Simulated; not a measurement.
This guess for SiSn₂ is about to be relaxed.

```cif
data_structure
_symmetry_space_group_name_H-M 'R-3m:H'
_symmetry_Int_Tables_number 166
_cell_length_a 3.4597
_cell_length_b 3.4597
_cell_length_c 17.0025
_cell_angle_alpha 90.000
_cell_angle_beta 90.000
_cell_angle_gamma 120.000
_cell_volume 176.25
loop_
_atom_site_label
_atom_site_type_symbol
_atom_site_symmetry_multiplicity
_atom_site_Wyckoff_symbol
_atom_site_fract_x
_atom_site_fract_y
_atom_site_fract_z
_atom_site_occupancy
Si1 Si 3 b 0.33333 0.66667 0.16667 1
Sn1 Sn 6 c 0.66667 0.33333 0.08060 1
```

Method: DFT PBE, scalar-relativistic, plane waves, PAW. Cutoff 420 eV, Gaussian smearing, Γ-centred meshes. Cell and atoms relax first on a coarse mesh, the cell is then made exact in the group found at 0.06 to 0.08 Å, and last on a converged mesh; the steps can't lower the symmetry of their start. No spin polarisation.

A guess keeps its type if space group and coordination stay and the shape of the cell changes little (axis ratios within about 15 %, angles within 6°); the volume may change.

Q: Does this structure survive the relaxation?

A: It keeps its type. The symmetry stays R-3m (No. 166). The end has the cadmium chloride type. The volume per atom grows by 29.6 %, from 19.6 to 25.4 Å³. The shortest distance goes from 2.48 Å (Si–Sn) to 2.79 Å (Si–Sn). The ratio c/a of the conventional cell changes by a factor of 0.88. Counting neighbours within 15 % of an atom's shortest distance, the start has Si 6, Sn 3 and the end Si 6, Sn 3.

The last run used a 12×12×12 mesh for its 3-atom cell and Gaussian smearing of 0.10 eV. A structure relaxed within its symmetry needn't be a true minimum. Another cell of the same search, in P-3m1, lies 129 meV/atom lower, so this cell isn't the stable form at this level.

Time and hardware: 3 of the runs behind this (PBE cell relaxation; inputs of 3 to 6 atoms) took 16 s to 2.7 min of wall time each, on one thread of Intel Xeon Platinum 8488C (Sapphire Rapids). Launch command: `dft run input.yaml --threads 1 --pin off --max-ram 2560MiB --backend cpu --events-out ev --progress --plain --runs-dir out`. The hosts were shared, so the times are rough. The program was a development build.
